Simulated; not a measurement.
The cell is SiGeFF (chair-type functionalised monolayer); cell and atoms were relaxed with r2SCAN. In-plane lattice: a = 4.040 Å, b = 4.040 Å, γ = 120.0°; thickness between the outer nuclei 4.01 Å. Si has 1 F at 1.61 Å and 3 Ge at 2.42 Å; Ge has 1 F at 1.74 Å and 3 Si at 2.42 Å; F has 1 Si at 1.61 Å; F has 1 Ge at 1.74 Å.

The questions ask for values computed with an electronic-structure code on this geometry. Note: simulated data, non-magnetic, for a generated structure that need not be the stable one.

Given (12×12×1 mesh): With r2SCAN the gap is 0.91 eV and direct, at Γ.

Task: What does LDA give for the gap (12×12×1 mesh)?

Result: LDA gives a direct gap of 0.56 eV at Γ. The gap differs by -0.35 eV from r2SCAN's.

Task: What does PBE+SOC give for the gap (12×12×1 mesh)?

Result: The PBE+SOC gap is direct at Γ: 0.63 eV. Spin-orbit coupling itself accounts for -0.05 eV. The gap differs by -0.28 eV from r2SCAN's.

Task: How does the gap change from r2SCAN to PBE0 (6×6×1)?

Result: With PBE0 the gap is 2.18 eV and direct, at Γ. The gap differs by +1.27 eV from r2SCAN's.

Task: What does r2SCAN0 give for the gap (6×6×1 mesh)?

Result: r2SCAN0 gives a direct gap of 2.27 eV at Γ. The gap differs by +1.36 eV from r2SCAN's.

Task: Order these levels by the gap that they give, smallest first.
A. LDA
B. LC-ωPBE
C. PBE0
D. HSE06
E. r2SCAN
F. r2SCAN0
G. PBE

Result: A (0.56 eV), G (0.68 eV), E (0.91 eV), D (1.51 eV), C (2.18 eV), F (2.27 eV), B (6.19 eV).

Task: Roughly how does the cost of the LC-ωPBE run (6×6×1) compare with r2SCAN's (12×12×1)?

Result: About 10 times as much (11 core-minutes against 70 core-seconds, on 4 threads of Arm Neoverse V2, with other jobs on the host).

Only the levels marked +SOC include spin-orbit coupling.

The meshes of the hybrids are coarse, so their gaps aren't converged to the digits shown.

For some runs the program warns that the potential is rough where the density is thin, which bears on empty states near the vacuum.
